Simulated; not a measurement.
All numbers below come from an electronic-structure code, DFT PBE, scalar-relativistic, plane waves, PAW. Settings: cutoff 420 eV, Γ-centred meshes spaced at most about 0.3 Å⁻¹, and about 0.25 Å⁻¹ or finer for metals (2π included), Gaussian smearing. No spin polarisation.

Each guess is relaxed in cell and atoms at zero pressure, on a coarse mesh first where it starts far from rest and then on a converged one. The steps can't lower the symmetry of the start, but it can rise. Energies are static (0 K, no zero-point motion).

Two unrelaxed guesses for Hf4Br:

A.

```xyz
5
Lattice="4.5805 0.0000 0.0000 0.0000 4.5805 0.0000 0.0000 0.0000 6.4779" Properties=species:S:1:pos:R:3 pbc="T T T"
Hf    2.2903    0.0000    1.6195
Hf    0.0000    2.2903    4.8584
Hf    2.2903    0.0000    4.8584
Hf    0.0000    2.2903    1.6195
Br    0.0000    0.0000    0.0000
```

B.

```xyz
5
Lattice="5.5194 0.0000 0.0000 0.0000 5.5194 0.0000 0.0000 0.0000 6.3316" Properties=species:S:1:pos:R:3 pbc="T T T"
Hf    0.0000    0.0000    3.1658
Hf    2.7597    2.7597    0.0000
Hf    2.7597    2.7597    4.3431
Hf    2.7597    2.7597    1.9885
Br    0.0000    0.0000    0.0000
```

Problem. Do they relax into the same structure? If not, which is lower?

Solution. No. B ends lower, by 177 meV/atom. A: P4/mmm at 27.2 Å³/atom → P4/mmm at 23.9 Å³/atom; B: P4/mmm at 38.6 Å³/atom → P4/mmm at 25.3 Å³/atom. Counting Hf atoms around Br (those within 1.25 times the shortest such distance or 1.15 times the sum of covalent radii, 1.27 where that leaves under three), the end of A has Br 8 and the end of B has Br 4. End of A. Conventional cell: a = 4.321 Å, c = 6.387 Å. Around Hf lie 2 Br at 2.76 Å, 5 Hf at 2.95–3.06 Å and 1 Hf at 3.44 Å; Br is surrounded by 8 Hf at 2.76 Å. End of B. Conventional cell: a = 3.669 Å, c = 9.386 Å. Around Hf on a site of symmetry 4/mmm lie 8 Hf at 3.05 Å and 4 Hf at 3.67 Å; Hf on a second site of symmetry 4/mmm has 4 Br at 2.59 Å, 2 Hf at 3.08 Å and 4 Hf at 3.67 Å; Br is surrounded by 4 Hf at 2.59 Å; 1 more site not described.

Ends held by symmetry can be saddle points. Neither end is the lowest form computed: that has space group Cmmm (No. 65) and lies 0.52 eV/atom below the better end. Even the lowest of the cells shown lies +0.61 eV/atom against the elements. Spin–orbit coupling, which can matter for Hf, is left out. A magnetic state wasn't ruled out in cells without spin, among them P4/mmm at 25.3 Å³/atom, P4/mmm at 23.9 Å³/atom. Some candidate types were left out of the draw beforehand, so a known form may be missing.
